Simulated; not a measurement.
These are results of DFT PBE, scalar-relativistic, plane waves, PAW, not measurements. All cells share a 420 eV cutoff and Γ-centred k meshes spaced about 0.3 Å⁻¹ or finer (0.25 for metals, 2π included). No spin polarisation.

Temperature and zero-point effects are left out.

Two forms of Ti5SiMo were relaxed alike.

A.

```
CELL_PARAMETERS angstrom
4.22522 0.00000 0.00000
0.00000 4.22522 0.00000
0.00000 0.00000 6.63720
ATOMIC_POSITIONS crystal
Ti 0.00000 0.50000 0.26678
Ti 0.00000 0.50000 0.73322
Ti 0.50000 0.00000 0.26678
Ti 0.50000 0.00000 0.73322
Ti 0.00000 0.00000 0.00000
Si 0.50000 0.50000 0.00000
Mo 0.00000 0.00000 0.50000
```

B.

```
CELL_PARAMETERS angstrom
4.46635 0.00000 0.00000
0.00000 4.46635 0.00000
0.00000 0.00000 6.10342
ATOMIC_POSITIONS crystal
Ti 0.00000 0.50000 0.74237
Ti 0.50000 0.00000 0.74237
Ti 0.00000 0.50000 0.25763
Ti 0.50000 0.00000 0.25763
Ti 0.50000 0.50000 0.00000
Si 0.00000 0.00000 0.50000
Mo 0.00000 0.00000 0.00000
```

Question: Which placement of the atoms is lower in energy, and by how much?

Answer: A is lower, by 32 meV/atom. The two share one framework of sites and differ in which element sits where. A has space group P4/mmm (No. 123), 16.9 Å³/atom and no gap on its mesh; B has space group P4/mmm (No. 123), 17.4 Å³/atom and no gap. Counting Mo or Ti atoms around Si (for each partner element, those within 1.25 times its shortest distance or 1.15 times the sum of covalent radii, where it is the nearest in units of that sum or under 1.3; a plus sign parts groups by distance over the sum of covalent radii), A has Si 12 and B has Si 8+2. In A, Ti on a site of symmetry 2mm has 2 Mo at 2.62 Å, 2 Si at 2.76 Å, 2 Ti at 2.76 Å and 5 Ti at 2.99–3.10 Å; around Si lie 8 Ti at 2.76 Å and 4 Ti at 2.99 Å; around Mo lie 8 Ti at 2.62 Å and 2 Ti at 3.32 Å; 1 more site not described. In B, around Ti on a site of symmetry 2mm lie 2 Si at 2.68 Å, 2 Mo at 2.73 Å, 2 Ti at 2.73 Å, 1 Ti at 2.96 Å and 5 Ti at 3.14–3.16 Å; around Si lie 8 Ti at 2.68 Å and 2 Mo at 3.05 Å; around Mo lie 8 Ti at 2.73 Å, 2 Si at 3.05 Å and 4 Ti at 3.16 Å; 1 more site not described. Both come from trial cells of a structure search, whose lowest cell (P4/mmm, 17.3 Å³/atom) lies 24 meV/atom below the lower of the two.

Trial moments fell under 0.15 μB along the way in P4/mmm; another start might hold them. With atoms moved at random, A and B came back.

Wall-clock times with 7 atoms in the input, where recorded: PBE single point (2 runs), 13 to 17 s each; PBE cell relaxation (3 runs), 47 to 61 s each. They ran on one thread of Intel Xeon 6975P-C (Granite Rapids). Launch command: `dft run input.yaml --threads 1 --pin off --max-ram 2560MiB --backend cpu --events-out ev --progress --plain --runs-dir out`. This isn't a like-for-like benchmark. The hosts were shared, so the times are rough. The program was a development build.
